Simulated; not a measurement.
Computed with DFT PBE, scalar-relativistic, plane waves, PAW. All cells share a 420 eV cutoff and Γ-centred k meshes spaced at most about 0.3 Å⁻¹ (about 0.25 or finer for metals, 2π included). No spin polarisation.

All energies are static (0 K, no zero-point motion).

Compare these two cells of Al2VN3, each relaxed at this level.

A. Space group P-3m1 (No. 164), trigonal, a = 2.858 Å, c = 7.228 Å. Al has 6 N at 2.01–2.03 Å, 9 Al at 2.86–2.88 Å and 3 V at 2.94 Å; V has 6 N at 2.10 Å, 6 V at 2.86 Å and 6 Al at 2.94 Å; N on a site of symmetry 3m is surrounded by 3 Al at 2.01 Å and 3 V at 2.10 Å; around N on a site of symmetry -3m lie 6 Al at 2.03 Å.

B. Space group P-6m2 (No. 187), hexagonal, a = 2.809 Å, c = 7.767 Å. Al is surrounded by 6 N at 2.07 Å, 1 Al at 2.58 Å and 1 V at 2.59 Å; V has 6 N at 2.09 Å, 2 Al at 2.59 Å and 6 V at 2.81 Å; N on a site of symmetry 3m has 3 Al at 2.07 Å and 3 V at 2.09 Å; N on a site of symmetry -6m2 is surrounded by 6 Al at 2.07 Å.

Question: Which would you expect to be lower, and how large is the difference?

Answer: A is lower, by 0.32 eV/atom. A has Al and V ordered on rock salt sites, space group P-3m1 (No. 164), 8.5 Å³/atom and no gap on its mesh; B has Al and V ordered on tungsten carbide sites, space group P-6m2 (No. 187), 8.8 Å³/atom and a gap of 0.13 eV. The denser one is the lower, and pressure would at first widen the difference. Both come from invented guesses. Shaken at random and relaxed again, A falls into a cell with Al and V ordered on rock salt sites, space group P2_1/m (No. 11), 8 meV/atom lower, so it is a saddle point or a shallow minimum. Shaken at random and relaxed again, B falls into a cell with space group R3m (No. 160), 0.38 eV/atom lower and the lowest form computed, so it is a saddle point or a shallow minimum.

Kohn–Sham gaps at this level usually fall short of measured ones. Some structure types and database cells were kept out of the candidates from the start, so a known form may be missing.
